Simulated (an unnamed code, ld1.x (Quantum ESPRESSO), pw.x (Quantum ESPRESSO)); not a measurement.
From atom to crystal: TM potential for Zr

| Quantity | Value |
| --- | --- |
| Element | Zr (Z = 40) |
| Generator | ld1.x (Quantum ESPRESSO) 7.5 |
| Type | norm-conserving Troullier–Martins (Kleinman–Bylander form) |
| Functional | LDA (PW92) |
| Relativity | scalar-relativistic |
| Frozen core | [Kr] |
| Valence charge | 4 |
| Reference configuration | 4d2 5s2 5p0 |
| Partial waves | 5p (bound, empty): rc 3.05 bohr; 4d (bound): rc 1.95 bohr; 4f channel at 0.4 Ry: rc 2.75 bohr; 5s (bound): rc 2.80 bohr |
| Local potential | the s channel |
| Core correction | none |

Atomic tests: cutoffs needed: 30 Ry and 40 Ry (the cutoffs (Ry, on a coarse ladder) from which the occupation-weighted sum of valence levels, in a spherical-Bessel basis at the reference potential, stays within 10 and 1 mRy of its value at 400 Ry); ghost test: no extra level below or beside the all-electron valence levels (p, d, f, s tested) (spherical-Bessel basis up to 400 Ry, 20 bohr box); largest excitation error: +271 meV (all-electron minus pseudo) for 4d1 5s0 5p0, out of 7 test configurations.

Crystal test: diamond Zr in pw.x 7.5, no spin, 8³ k-points, Fermi–Dirac smearing 0.01 Ry, cutoffs 50/200 Ry. The lattice is a test structure that the element need not adopt, and mesh and smearing are coarse.

pw.x input:

```
&control
  calculation='scf', prefix='x', pseudo_dir='./', outdir='./tmp', tstress=.true., disk_io='none'
/
&system
  ibrav=0, nat=2, ntyp=1, ecutwfc=50, ecutrho=200, nbnd=11,
  occupations='smearing', smearing='fd', degauss=0.01
/
&electrons
  conv_thr=1e-09, mixing_beta=0.4, electron_maxstep=70
/
ATOMIC_SPECIES
Zr 1.0 Zr.UPF
CELL_PARAMETERS angstrom
  0.00000000 3.03148326 3.03148326
  3.03148326 0.00000000 3.03148326
  3.03148326 3.03148326 0.00000000
ATOMIC_POSITIONS crystal
Zr 0.0000 0.0000 0.0000
Zr 0.2500 0.2500 0.2500
K_POINTS automatic
8 8 8 0 0 0
```

```bash
pw.x < Zr.scf.in > Zr.scf.out
```

Task: How does the run end?

Result: It converges; the pressure is -3.00 GPa against -0.00 GPa from all-electron LAPW. The largest radius (3.05 bohr) exceeds half the bond length (2.48 bohr), so the spheres overlap, which is one possible source of error among others. This is a poor potential for the solid. The log shows:

```
     Exchange-correlation= PW
     number of k points=    29  Fermi-Dirac smearing, width (Ry)=  0.0100
     iteration #  1     ecut=    50.00 Ry     beta= 0.40
     total energy              =     -12.01688667 Ry
     estimated scf accuracy    <       0.06633439 Ry
     iteration #  2     ecut=    50.00 Ry     beta= 0.40
     total energy              =     -12.01935878 Ry
     estimated scf accuracy    <       0.00642537 Ry
     iteration #  3     ecut=    50.00 Ry     beta= 0.40
     total energy              =     -12.02190165 Ry
     estimated scf accuracy    <       0.00035957 Ry
     iteration #  4     ecut=    50.00 Ry     beta= 0.40
     c_bands:  1 eigenvalues not converged
     total energy              =     -12.02202074 Ry
     estimated scf accuracy    <       0.00031072 Ry
     [... 2 iterations left out ...]
     iteration #  7     ecut=    50.00 Ry     beta= 0.40
     total energy              =     -12.02207277 Ry
     estimated scf accuracy    <       0.00000016 Ry
     iteration #  8     ecut=    50.00 Ry     beta= 0.40
     total energy              =     -12.02207272 Ry
     estimated scf accuracy    <       0.00000008 Ry
     iteration #  9     ecut=    50.00 Ry     beta= 0.40
     total energy              =     -12.02207274 Ry
     estimated scf accuracy    <       0.00000005 Ry
     iteration # 10     ecut=    50.00 Ry     beta= 0.40
     the Fermi energy is     5.4358 ev
!    total energy              =     -12.02207275 Ry
     estimated scf accuracy    <          7.3E-12 Ry
     smearing contrib. (-TS)   =      -0.01922968 Ry
     The total energy is F=E-TS. E is the sum of the following terms:
     one-electron contribution =       6.53670357 Ry
     hartree contribution      =       0.71755989 Ry
     xc contribution           =      -4.21195258 Ry
     ewald contribution        =     -15.04515394 Ry
     convergence has been achieved in  10 iterations
          total   stress  (Ry/bohr**3)                   (kbar)     P=      -30.00
     Message from routine punch:
     Nothing written, as per user request (disk_io='none')
```

Run time: one of the runs behind this took 2.1 s on one thread of Arm Neoverse V1. The machine was shared with other jobs.
